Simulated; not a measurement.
Calculated field gradients at the nuclei for CaMgAsO4F

The cell is a structure deposited in the COD, ions relaxed with PBE at fixed cell.

Space group C2/c (No. 15); a = 6.6880, b = 8.9440, c = 7.0446 Å, β = 113.15°.

```
site  Wyckoff  site symmetry       x       y       z
  Ca       4e              2  0.5000  0.1662  0.7500
  Mg       4a             -1  0.5000  0.5000  0.4999
  As       4e              2  0.5000  0.8208  0.7499
  O7       8f              1  0.6781  0.9383  0.9272
  O9       8f              1  0.3836  0.2860  0.3800
   F       4e              2  0.5000  0.4167  0.7499
```

One atom of each set is listed; the run and its k-mesh use a cell of 16 atoms with edges of 5.58, 5.58, 7.04 Å.

Method: Kohn–Sham DFT, r2SCAN, plane waves and PAW, scalar-relativistic, 500 eV cutoff, Γ-centred 5×5×4 k-points, Fermi–Dirac smearing 0.02 eV.

V_zz is the principal component of the electric field gradient with the largest magnitude, η = (V_xx − V_yy)/V_zz and C_Q = eQV_zz/h.

Ca-43: I = 7/2, Q = -40.80 mb; ²⁵Mg: I = 5/2, Q = 199.4 mb; 75As: I = 3/2, Q = 311.0 mb; O-17: I = 5/2, Q = -25.58 mb. Nuclear quadrupole moments: year-2017 set (Pyykkö).

Task: What field gradients does the calculation give at each kind of site?

Result: 

```tsv
site	atoms	first shell	V_zz (10²¹ V/m²)	η	C_Q (MHz)
Ca	2	1 F at 2.24 Å, 6 O at 2.40–2.64 Å	4.92	0.18	-4.86
Mg	2	2 F at 1.91 Å, 4 O at 2.08–2.11 Å	-1.33	0.43	-6.44
As	2	4 O at 1.71 Å	1.48	0.67	11.1
O7	4	1 As at 1.71 Å, 1 Mg at 2.08 Å, angle 134°; also 2 Ca at 2.44–3.10 Å	12.65	0.02	-7.82
O9	4	1 As at 1.71 Å, 1 Mg at 2.11 Å; also 2 Ca at 2.40–2.64 Å	12.86	0.03	-7.95
F	2	2 Mg at 1.91 Å, 1 Ca at 2.24 Å	-3.57	0.57	–
```

At O7 and O9 V_zz points along the shorter of its two bonds, to As (within 4°) in each case. At F V_zz stands upright on the plane through its three neighbours (within 5°).

F has no stable isotope with a ground-state quadrupole moment in the table, so no C_Q is given.

The largest force is 0.6 eV/Å, so the atoms aren't at the calculated equilibrium and relaxing them would move these values.

The run took 2.1 min of wall time (2.1 min of CPU time) and 1.1 GiB at its peak, on 1 thread of Arm Neoverse V2 (aarch64; 8 cores open to the job, memory cap 3.0 GiB, no GPU), a shared host with a load of 0.5 a core.
